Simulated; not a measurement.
## a series on the AlB2 structure: ZrB2, B2Ru, B2Pd, AgB2: a table of relaxed lattice constants and trends, step by step

With the program's Python interface.

Run as a notebook:

```python
import warnings

import dft as az
import numpy as np
```

```python
def alb2(A, B, a):
    return (
        az.Lattice.from_parameters(a, a, 1.1 * a, alpha=90, beta=90, gamma=120)
        .space_group(191)
        .atom(A, [0, 0, 0])
        .atom(B, [1 / 3, 2 / 3, 0.5])
    )


def solve(name, crystal, relax=True):
    calc = (
        crystal.calculation()
        .functional(az.Functional.LDA)
        .scf(tolerance=1e-09)
        .basis(460)
        .kpoints(spacing=0.16)
        .occupations("fermi_dirac", width=0.05)
        .stress()
        .band_table()
    )
    if relax:
        calc = calc.relax(force_tolerance=0.01, max_steps=60, cell=True)
    return calc.run()
```

```python
def bulk_modulus(name, outcome, step=0.015):
    # B = -V dP/dV from the pressures of two uniformly scaled cells, atoms held at their fractions
    pressure = []
    for factor in (1 - step, 1.0, 1 + step):
        cell = az.Crystal(lattice=az.Lattice.of(outcome.lattice.cell_ang * factor ** (1 / 3)))
        for site in outcome.report["lattice"]["sites"]:
            cell = cell.atom(site["symbol"], site["position_frac"])
        pressure.append(np.trace(solve(name, cell, relax=False).report["stress_gpa"]) / 3)
    slope, bend = (pressure[0] - pressure[2]) / (2 * step), abs(pressure[0] + pressure[2] - 2 * pressure[1])
    # a jump of mesh or basis between the cells shows as a kink: no modulus then
    return float(slope) if bend < 12 * step**2 * abs(slope) + 0.15 and abs(pressure[1]) < 1.5 else float("nan")
```

```python
def volume_per_atom(outcome):
    return abs(np.linalg.det(outcome.lattice.cell_ang)) / len(outcome.lattice.sites)

# rough a for each member; the cell is relaxed
warnings.simplefilter("ignore")
```

```python
phases = {}
phases["ZrB2"] = alb2("Zr", "B", 3.18)
phases["B2Ru"] = alb2("Ru", "B", 2.83)
phases["B2Pd"] = alb2("Pd", "B", 2.74)
phases["AgB2"] = alb2("Ag", "B", 2.81)
```

```python
done = {}
for name, crystal in phases.items():
    done[name] = solve(name, crystal)
    print(f"{name}: {done[name].report['energy_sigma0_ev']:.4f} eV, {len(done[name].lattice.sites)} atoms")
```

    ZrB2: -4380.2777 eV, 3 atoms
    B2Ru: -6057.3935 eV, 3 atoms
    B2Pd: -7143.1700 eV, 3 atoms
    AgB2: -7756.0512 eV, 3 atoms

```python
rows = [(name, float(np.linalg.norm(o.lattice.cell_ang[0])), volume_per_atom(o), bulk_modulus(name, o)) for name, o in done.items()]
print("  compound       a (A)  V (A^3/atom)     B (GPa)")
for row in rows:
    print(f"{str(row[0]):>10}  {row[1]:10.3f}  {row[2]:12.3f}  {row[3]:10.0f}")
```

      compound       a (A)  V (A^3/atom)     B (GPa)
          ZrB2       3.133         9.884         262
          B2Ru       2.983         8.264         324
          B2Pd       3.012         9.021         236
          AgB2       2.980        10.018         186

From smallest to largest: B2Ru (8.26 Å³), B2Pd (9.02 Å³), ZrB2 (9.88 Å³) and AgB2 (10.02 Å³). The largest is 21 % above the smallest.

Caveats:
- Absolute energies stand on the zero of these potentials, so only differences at equal settings mean something.
- The program warned that this SCF threshold is loose for forces or stresses.
- The bulk modulus is taken at fixed shape and positions, an upper value where these are free.
- Pressure is positive in compression.
- The cells are built on a prototype by substitution; a member may or may not take this structure in nature.
- The script silences warnings, which a real study should read.
- Run time: 3.7 min on 1 thread of Arm Neoverse V2, on a shared host, peak memory 0.49 GiB.
